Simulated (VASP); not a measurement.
# CaO: layer in an electric field

CaO, sheet, 4 atoms in the cell. PBEsol; PAW potentials Ca_sv, O (PBE set).

Vacuum (Å): 10; k-point spacing in the plane (1/Å): 0.25; Starting cell: layer relaxed first with the same functional; Layers: 1; Field step (eV/Å): 0.1.

## Input

INCAR.step1:
```
PREC     = Accurate       # precision mode
ENCUT    = 525            # plane-wave cutoff, eV
EDIFF    = 1E-7           # SCF threshold, eV
ISMEAR   = 0              # smearing method
SIGMA    = 0.02           # smearing width, eV
LREAL    = False          # projectors in reciprocal space
LASPH    = True           # aspherical terms in the spheres
ALGO     = Normal         # electronic algorithm
NELM     = 150            # most SCF steps
LWAVE    = False          # write WAVECAR
LCHARG   = False          # write CHGCAR
GGA      = PS             # functional
KPAR     = 4            
LDIPOL   = True         
IDIPOL   = 3            
DIPOL    = 0.5 0.5 0.5  
AMIN     = 0.01         
EFIELD   = -0.4          
```

INCAR.step2, as INCAR.step1 but for:
```
- EFIELD = -0.4
+ EFIELD = -0.2
```

INCAR.step3 changes the same tag again: EFIELD = -0.1.

INCAR.step4, as INCAR.step3 but for:
```
- EFIELD = -0.1
```

INCAR.step5 to INCAR.step7 change the same tag again: EFIELD = 0.1, 0.2, 0.4.

KPOINTS:
```
Automatic mesh
0
Gamma
  11 8 1
  0 0 0
```

POSCAR:
```
CaO
1.0
    3.2946230356      0.0000000000      0.0000000000
    3.2946230356      3.2946230356      0.0000000000
    0.0000000000      0.0000000000     12.3648962164
Ca O
2 2
Direct
    0.0000000000      0.0000000000      0.5956294406
    0.0000000000      0.5000000000      0.4043705594
    0.0000000000      0.0000000000      0.4076232778
    0.0000000000      0.5000000000      0.5923767219
```

Commands (each step's output is kept before the next begins):
```
cat potpaw_PBE.64/Ca_sv/POTCAR potpaw_PBE.64/O/POTCAR > POTCAR
cp INCAR.step1 INCAR
mpirun -np 4 vasp_std > vasp.out
rm WAVECAR CHG
cp INCAR.step2 INCAR
mpirun -np 4 vasp_std > vasp.out
rm WAVECAR CHG
cp INCAR.step3 INCAR
mpirun -np 4 vasp_std > vasp.out
rm WAVECAR CHG
cp INCAR.step4 INCAR
mpirun -np 4 vasp_std > vasp.out
rm WAVECAR CHG
cp INCAR.step5 INCAR
mpirun -np 4 vasp_std > vasp.out
rm WAVECAR CHG
cp INCAR.step6 INCAR
mpirun -np 4 vasp_std > vasp.out
rm WAVECAR CHG
cp INCAR.step7 INCAR
mpirun -np 4 vasp_std > vasp.out
```

## Result

- Polarisability along the normal (Å³ per cell): 3.82
- 4 pi alpha over area (Å): 4.42

Field series:

| EFIELD (eV/Å) | dipole along z (e Å, as printed) | gap on the mesh (eV) |
|---|---|---|
| -0.400 | -0.1071 | 2.190 |
| -0.200 | -0.0533 | 2.410 |
| -0.100 | -0.0265 | 2.478 |
| 0.000 | 0.0000 | 2.501 |
| 0.100 | 0.0265 | 2.478 |
| 0.200 | 0.0534 | 2.411 |
| 0.400 | 0.1071 | 2.190 |

Limits: In strong fields electrons can gather in the vacuum; the last points may hold such a state; the ions are held, so this is the electronic part of the response.

VASP 6.6.1 took 523 s on 4 cores (Intel Xeon Platinum 8259CL @ 2.50GHz (Skylake/Cascade Lake)), a shared host.
